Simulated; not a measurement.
A relaxation computed with an electronic-structure code, from input to last step.

```yaml
crystal:
  lattice:
    - [-5.93044683, 3.95363122, 1.97681561]
    - [5.93044683, 3.95363122, -1.97681561]
    - [-1.97681561, -3.95363122, -5.93044683]
  atoms:
    - { symbol: Pd, position: [0.046110499, 0.3478518129, 0.8971039343] }
    - { symbol: Pd, position: [0.0987073326, 0.7011060072, 0.8005090025] }
    - { symbol: Pd, position: [0.549881897, 0.8521103, 0.900078273] }
    - { symbol: Pd, position: [0.5975174212, 0.2026845397, 0.8024531518] }
    - { symbol: Pd, position: [0.7052771271, 0.8971265703, 0.597656166] }
    - { symbol: Pd, position: [0.2979356162, 0.0935556037, 0.3961380389] }
    - { symbol: Pd, position: [0.4046777131, 0.8018446781, 0.2003408396] }
    - { symbol: Pd, position: [0.9998560254, 0.000975135, 0.0021133713] }
    - { symbol: Pd, position: [0.4511623215, 0.1446744481, 0.0930728358] }
    - { symbol: Pd, position: [0.9572904861, 0.653701547, 0.101969374] }
    - { symbol: Pt, position: [0.1406303481, 0.0437374392, 0.6952140265] }
    - { symbol: Pt, position: [0.1993597224, 0.3999378415, 0.6013376154] }
    - { symbol: Pt, position: [0.2522912498, 0.7524673818, 0.4980661691] }
    - { symbol: Pt, position: [0.6507838062, 0.5501055616, 0.7037295599] }
    - { symbol: Pt, position: [0.3544227533, 0.4519267424, 0.3016029634] }
    - { symbol: Pt, position: [0.7436841381, 0.2468564765, 0.4974746444] }
    - { symbol: Pt, position: [0.7977722457, 0.5968652607, 0.3961731398] }
    - { symbol: Pt, position: [0.8528208783, 0.9516540113, 0.3017520784] }
    - { symbol: Pt, position: [0.4958663248, 0.498902237, 0.9928798703] }
    - { symbol: Pt, position: [0.899092648, 0.304417162, 0.2038421157] }
  symmetry: { detect: false }
basis:
  ecutwfc: 420
kpoints:
  mp_grid: { grid: [2, 2, 2], shift: [0.5, 0.5, 0.5] }
hamiltonian:
  xc: pbesol
scf:
  occupations: { method: gaussian, width: 0.1 }
  lower_state_search: "off"
output:
  forces: true
  stress: true
  eigenvalues: true
relax:
  adjacent_minimum: "off"
  f_tol: 0.04
  max_steps: 50
  cell: { stress_tol: 0.3 }
```

```bash
dft run input.yaml --threads 4 --pin off --max-ram 9216MiB --backend cpu --events-out ev --progress --plain --runs-dir out
```

All numbers below come from an electronic-structure code, DFT PBEsol, scalar-relativistic, plane waves, PAW.

Of 8 frames 8 are shown, positions in Å and forces in eV/Å; the SCF threshold varies from step to step. Steps run on the plane waves of an earlier cell, with a Pulay correction in the pressure. The basis is chosen afresh for the last frame, the zero of the energies, and at times for earlier ones too; energy and pressure can step there, also at an unchanged geometry. Where two frames share a geometry here, they differ by under 2 meV/atom and 0.3 GPa. The mark taken_back stands on steps that the optimiser undid.

```xyz
20
Lattice="-5.9304 3.9536 1.9768 5.9304 3.9536 -1.9768 -1.9768 -3.9536 -5.9304" Properties=species:S:1:pos:R:3:forces:R:3 pbc="T T T" step=1 free_energy_over_end_meV_per_atom=29.12 pressure_GPa=-9.63
Pd    0.0161   -1.9892   -5.9167   -0.1693    0.0034   -0.1099
Pd    1.9900   -0.0027   -5.9382    0.1401   -0.0180    0.1767
Pd    0.0131    1.9844   -5.9353   -0.1692    0.0267    0.1988
Pd   -3.9278   -0.0089   -3.9784   -0.2440    0.0819    0.3101
Pd   -0.0437    3.9724   -3.9236    0.3775   -0.2322   -0.1727
Pd   -1.9952   -0.0184   -1.9453   -0.0100    0.2454   -0.1981
Pd    1.9593    3.9781   -1.9732    0.0388   -0.1745    0.0501
Pd   -5.9280    3.9486    1.9621    0.0706    0.1000   -0.0898
Pd   -2.0016    1.9877    0.0539    0.3932    0.0454   -0.3165
Pd   -2.0020    5.9661   -0.0046    0.1871   -0.2803    0.1094
Pt   -1.9489   -2.0197   -3.9314   -0.3072    0.2938   -0.1219
Pt    0.0008   -0.0081   -3.9627   -0.0531    0.1298    0.1205
Pt    1.9817    2.0033   -3.9425   -0.1197   -0.2481   -0.0844
Pt   -1.9882    1.9656   -3.9744    0.0587   -0.0778    0.1943
Pt   -0.0180    1.9956   -1.9814    0.1160   -0.1262    0.0251
Pt   -3.9298    1.9494   -1.9681   -0.0293    0.2489   -0.1451
Pt   -1.9746    3.9476   -1.9523    0.1669   -0.1145    0.0829
Pt   -0.0104    5.9412   -1.9849    0.1391    0.0520    0.0746
Pt   -1.9447    0.0075   -5.8942   -0.0556   -0.1059   -0.2446
Pt   -3.9297    3.9523   -0.0333   -0.5306    0.1499    0.1404
20
Lattice="-5.6673 3.7867 1.8887 5.6693 3.7895 -1.8880 -1.8960 -3.7891 -5.6820" Properties=species:S:1:pos:R:3:forces:R:3 pbc="T T T" step=2 free_energy_over_end_meV_per_atom=97.71 pressure_GPa=27.01 taken_back
Pd   -0.0266   -1.8876   -5.6832    0.3086    0.0136    0.1338
Pd    1.9196   -0.0034   -5.6613   -0.1464    0.0554   -0.6851
Pd   -0.0161    1.8901   -5.6633    0.1464   -0.0030   -0.4257
Pd   -3.8225    0.0050   -3.7584    0.0899   -0.0997   -0.2614
Pd    0.0253    3.7783   -3.7920   -0.2580    0.2856    0.1020
Pd   -1.9111    0.0155   -1.8940   -0.2995   -0.3622    0.5138
Pd    1.9075    3.7792   -1.8898    0.3990    0.2518   -0.0630
Pd   -5.6615    3.7946    1.8779   -0.3724   -0.2347    0.5271
Pd   -1.8647    1.9214   -0.0027   -0.4789   -0.3816    0.4037
Pd   -1.8716    5.6560    0.0137   -0.0924    0.3588    0.0313
Pt   -1.9084   -1.8835   -3.7872    0.0620   -0.2249    0.2364
Pt   -0.0286    0.0131   -3.7806   -0.0036   -0.4169   -0.4965
Pt    1.8877    1.8584   -3.7842    0.3419    0.4703   -0.0571
Pt   -1.8887    1.8723   -3.7683   -0.3029    0.4132   -0.3093
Pt    0.0145    1.8850   -1.8986   -0.1763    0.3938    0.0026
Pt   -3.7760    1.9312   -1.9031   -0.1351   -0.4414    0.2196
Pt   -1.8518    3.7703   -1.8686   -0.0682    0.4155   -0.3540
Pt    0.0103    5.6926   -1.8972   -0.1375   -0.3502   -0.0753
Pt   -1.8897   -0.0074   -5.6883    0.1628    0.2323    0.2779
Pt   -3.8389    3.8034    0.0028    0.9602   -0.3756    0.2790
20
Lattice="-5.8485 3.9107 1.9489 5.8489 3.9116 -1.9495 -1.9525 -3.9108 -5.8554" Properties=species:S:1:pos:R:3:forces:R:3 pbc="T T T" step=3 free_energy_over_end_meV_per_atom=2.50 pressure_GPa=-1.89
Pd   -0.0020   -1.9591   -5.8478   -0.0719   -0.0086   -0.0616
Pd    1.9693   -0.0016   -5.8588    0.0537    0.0017    0.0261
Pd   -0.0006    1.9583   -5.8530   -0.0801    0.0311    0.0597
Pd   -3.9044   -0.0030   -3.9036   -0.1459    0.0213    0.1509
Pd   -0.0144    3.9208   -3.8898    0.2029   -0.1079   -0.1137
Pd   -1.9735   -0.0058   -1.9286   -0.0216    0.1050   -0.0647
Pd    1.9529    3.9226   -1.9495    0.0600   -0.0659    0.0308
Pd   -5.8492    3.9092    1.9405    0.0123    0.0382   -0.0120
Pd   -1.9537    1.9730    0.0297    0.1936   -0.0129   -0.1308
Pd   -1.9561    5.8746    0.0042    0.1183   -0.1292    0.0432
Pt   -1.9435   -1.9751   -3.8892   -0.1775    0.1666   -0.0255
Pt   -0.0127   -0.0021   -3.9099   -0.0175    0.0397    0.0410
Pt    1.9542    1.9561   -3.8959   -0.0397   -0.1040   -0.0533
Pt   -1.9597    1.9430   -3.9081   -0.0011    0.0029    0.1171
Pt   -0.0046    1.9671   -1.9582    0.0705   -0.0743   -0.0033
Pt   -3.8853    1.9556   -1.9497   -0.0378    0.1101   -0.0485
Pt   -1.9318    3.9042   -1.9316    0.0812   -0.0128    0.0171
Pt   -0.0024    5.8747   -1.9596    0.0883   -0.0102    0.0219
Pt   -1.9297    0.0043   -5.8363   -0.0446   -0.0471   -0.1165
Pt   -3.9057    3.9137   -0.0143   -0.2431    0.0564    0.1224
20
Lattice="-5.7118 4.0122 1.9098 5.7095 4.0076 -1.9076 -1.9081 -4.0110 -5.7442" Properties=species:S:1:pos:R:3:forces:R:3 pbc="T T T" step=4 free_energy_over_end_meV_per_atom=6.45 pressure_GPa=3.03 taken_back
Pd   -0.0272   -2.0006   -5.7412    0.0842   -0.0120    0.0449
Pd    1.9289    0.0008   -5.7514   -0.0722    0.0043    0.0124
Pd   -0.0268    2.0006   -5.7308    0.0846   -0.0167   -0.1132
Pd   -3.8548    0.0036   -3.7932    0.2328   -0.0146   -0.2571
Pd    0.0266    4.0051   -3.8371   -0.2115    0.0903    0.2021
Pd   -1.9364    0.0090   -1.9008    0.0245   -0.1111    0.0900
Pd    1.9430    4.0008   -1.9087   -0.1051    0.0568   -0.0612
Pd   -5.7260    4.0132    1.9218   -0.0132   -0.0416    0.0239
Pd   -1.8745    2.0300   -0.0089   -0.2073   -0.0247    0.1250
Pd   -1.8761    5.9746    0.0145   -0.1035    0.1631   -0.0415
Pt   -1.9385   -1.9783   -3.8160    0.1964   -0.0987    0.0655
Pt   -0.0334    0.0008   -3.8330    0.0789   -0.0419   -0.0579
Pt    1.9111    1.9633   -3.8241   -0.0041    0.0585    0.0976
Pt   -1.9232    1.9979   -3.7982   -0.0001    0.0047   -0.0818
Pt    0.0190    2.0037   -1.9338   -0.0597    0.1010    0.0028
Pt   -3.8079    2.0499   -1.9120   -0.0041   -0.0615    0.0724
Pt   -1.8635    4.0127   -1.9056   -0.1346    0.0290   -0.1247
Pt    0.0154    6.0075   -1.9301   -0.1075   -0.0381   -0.0191
Pt   -1.8983   -0.0016   -5.7483    0.0579    0.0357    0.2020
Pt   -3.8558    4.0146    0.0253    0.2637   -0.0824   -0.1822
20
Lattice="-5.8151 3.9253 1.9393 5.8147 3.9248 -1.9394 -1.9414 -3.9249 -5.8279" Properties=species:S:1:pos:R:3:forces:R:3 pbc="T T T" step=5 free_energy_over_end_meV_per_atom=-0.02 pressure_GPa=-0.23
Pd   -0.0120   -1.9636   -5.8231   -0.0181   -0.0060   -0.0186
Pd    1.9607    0.0003   -5.8327    0.0048    0.0010   -0.0252
Pd   -0.0106    1.9637   -5.8225   -0.0272    0.0193   -0.0119
Pd   -3.8988   -0.0001   -3.8723   -0.0413   -0.0055    0.0364
Pd    0.0038    3.9285   -3.8798    0.0517   -0.0203   -0.0329
Pd   -1.9663    0.0009   -1.9220   -0.0107    0.0120   -0.0054
Pd    1.9562    3.9280   -1.9398    0.0218   -0.0040   -0.0003
Pd   -5.8202    3.9251    1.9393   -0.0035    0.0029    0.0117
Pd   -1.9280    1.9820    0.0129    0.0490   -0.0156   -0.0189
Pd   -1.9297    5.8769    0.0086    0.0457   -0.0294   -0.0025
Pt   -1.9481   -1.9619   -3.8705   -0.0478    0.0553    0.0278
Pt   -0.0200    0.0001   -3.8911    0.0058   -0.0063    0.0030
Pt    1.9437    1.9457   -3.8786   -0.0069   -0.0301   -0.0023
Pt   -1.9511    1.9518   -3.8741   -0.0167    0.0142    0.0429
Pt    0.0058    1.9690   -1.9537    0.0163   -0.0096   -0.0183
Pt   -3.8701    1.9813   -1.9407   -0.0203    0.0304    0.0118
Pt   -1.9115    3.9216   -1.9286    0.0245    0.0214   -0.0077
Pt    0.0044    5.8894   -1.9534    0.0305   -0.0286   -0.0142
Pt   -1.9233    0.0020   -5.8173   -0.0137   -0.0028   -0.0112
Pt   -3.9009    3.9279    0.0004   -0.0438    0.0017    0.0359
20
Lattice="-5.8319 3.9435 1.9221 5.8311 3.9423 -1.9223 -1.9479 -3.9425 -5.7801" Properties=species:S:1:pos:R:3:forces:R:3 pbc="T T T" step=6 free_energy_over_end_meV_per_atom=0.06 pressure_GPa=0.02 taken_back
Pd   -0.0184   -1.9697   -5.7896    0.0404   -0.0307    0.0519
Pd    1.9664    0.0010   -5.7916   -0.0307   -0.0009    0.0168
Pd   -0.0186    1.9718   -5.7896    0.0394    0.0298    0.0517
Pd   -3.9134    0.0013   -3.8318   -0.0353   -0.0002   -0.0227
Pd    0.0065    3.9441   -3.8574    0.0182   -0.0005    0.0094
Pd   -1.9719    0.0013   -1.9024   -0.0083   -0.0003   -0.0183
Pd    1.9634    3.9434   -1.9264    0.0130    0.0005   -0.0217
Pd   -5.8354    3.9441    1.9279   -0.0206    0.0005    0.0361
Pd   -1.9205    1.9911    0.0033    0.0035   -0.0085    0.0514
Pd   -1.9211    5.8966    0.0031    0.0040    0.0087    0.0517
Pt   -1.9597   -1.9575   -3.8272    0.0139   -0.0006   -0.0414
Pt   -0.0211    0.0006   -3.8623    0.0073    0.0006    0.0036
Pt    1.9432    1.9454   -3.8389   -0.0447   -0.0047   -0.0245
Pt   -1.9601    1.9598   -3.8275    0.0137    0.0002   -0.0404
Pt    0.0038    1.9785   -1.9341    0.0281    0.0058   -0.0712
Pt   -3.8882    1.9996   -1.9167   -0.0450    0.0046   -0.0248
Pt   -1.9139    3.9437   -1.9217   -0.0088   -0.0001    0.0205
Pt    0.0034    5.9089   -1.9342    0.0286   -0.0046   -0.0707
Pt   -1.9307    0.0014   -5.7685   -0.0146    0.0000    0.0519
Pt   -3.9161    3.9442    0.0050   -0.0019    0.0004   -0.0095
20
Lattice="-5.8059 3.9365 1.9353 5.8052 3.9353 -1.9350 -1.9385 -3.9360 -5.8167" Properties=species:S:1:pos:R:3:forces:R:3 pbc="T T T" step=7 free_energy_over_end_meV_per_atom=-0.26 pressure_GPa=-0.01
Pd   -0.0171   -1.9700   -5.8154    0.0039   -0.0085   -0.0034
Pd    1.9557    0.0006   -5.8251   -0.0082    0.0010   -0.0099
Pd   -0.0167    1.9704   -5.8151    0.0029    0.0086   -0.0021
Pd   -3.8988    0.0006   -3.8617    0.0019    0.0019    0.0032
Pd    0.0103    3.9367   -3.8771   -0.0005    0.0025    0.0005
Pd   -1.9648    0.0021   -1.9185    0.0034   -0.0036   -0.0007
Pd    1.9587    3.9360   -1.9361   -0.0075    0.0007   -0.0075
Pd   -5.8126    3.9365    1.9405   -0.0046    0.0041    0.0019
Pd   -1.9156    1.9863    0.0075    0.0044   -0.0116    0.0011
Pd   -1.9164    5.8886    0.0069    0.0080    0.0046    0.0060
Pt   -1.9521   -1.9573   -3.8568    0.0068    0.0052    0.0050
Pt   -0.0209   -0.0006   -3.8843    0.0070    0.0040   -0.0042
Pt    1.9380    1.9429   -3.8683   -0.0057   -0.0083    0.0039
Pt   -1.9519    1.9587   -3.8570    0.0006   -0.0059    0.0044
Pt    0.0081    1.9751   -1.9545   -0.0017    0.0042    0.0036
Pt   -3.8677    1.9950   -1.9333   -0.0017    0.0051    0.0048
Pt   -1.9058    3.9366   -1.9278    0.0047   -0.0009   -0.0075
Pt    0.0086    5.8981   -1.9540   -0.0091   -0.0050    0.0025
Pt   -1.9214    0.0012   -5.8051   -0.0036    0.0016    0.0112
Pt   -3.8990    3.9377    0.0074   -0.0010    0.0002   -0.0127
20
Lattice="-5.8059 3.9365 1.9353 5.8052 3.9353 -1.9350 -1.9385 -3.9360 -5.8167" Properties=species:S:1:pos:R:3:forces:R:3 pbc="T T T" step=8 free_energy_over_end_meV_per_atom=0.00 pressure_GPa=0.01
Pd   -0.0171   -1.9700   -5.8154    0.0040   -0.0085   -0.0034
Pd    1.9557    0.0006   -5.8251   -0.0083    0.0010   -0.0100
Pd   -0.0167    1.9704   -5.8151    0.0030    0.0086   -0.0021
Pd   -3.8988    0.0006   -3.8617    0.0020    0.0019    0.0032
Pd    0.0103    3.9367   -3.8771   -0.0006    0.0025    0.0005
Pd   -1.9648    0.0021   -1.9185    0.0035   -0.0036   -0.0007
Pd    1.9587    3.9360   -1.9361   -0.0076    0.0007   -0.0075
Pd   -5.8126    3.9365    1.9405   -0.0046    0.0041    0.0019
Pd   -1.9156    1.9863    0.0075    0.0044   -0.0116    0.0011
Pd   -1.9164    5.8886    0.0069    0.0079    0.0047    0.0060
Pt   -1.9521   -1.9573   -3.8568    0.0069    0.0052    0.0048
Pt   -0.0209   -0.0006   -3.8843    0.0071    0.0040   -0.0042
Pt    1.9380    1.9429   -3.8683   -0.0057   -0.0082    0.0039
Pt   -1.9519    1.9587   -3.8570    0.0006   -0.0059    0.0043
Pt    0.0081    1.9751   -1.9545   -0.0017    0.0042    0.0037
Pt   -3.8677    1.9950   -1.9333   -0.0017    0.0050    0.0048
Pt   -1.9058    3.9366   -1.9278    0.0047   -0.0009   -0.0075
Pt    0.0086    5.8981   -1.9540   -0.0091   -0.0050    0.0026
Pt   -1.9214    0.0012   -5.8051   -0.0037    0.0016    0.0112
Pt   -3.8990    3.9377    0.0074   -0.0010    0.0002   -0.0127
```

Time: 94 s on 4 threads of Arm Neoverse V2 (shared host), peak memory 1.5 GiB.

The k mesh is coarse. Spin–orbit coupling is left out, which can shift energies with elements as heavy as these. Spin polarisation was left out, and a magnetic state may lie lower.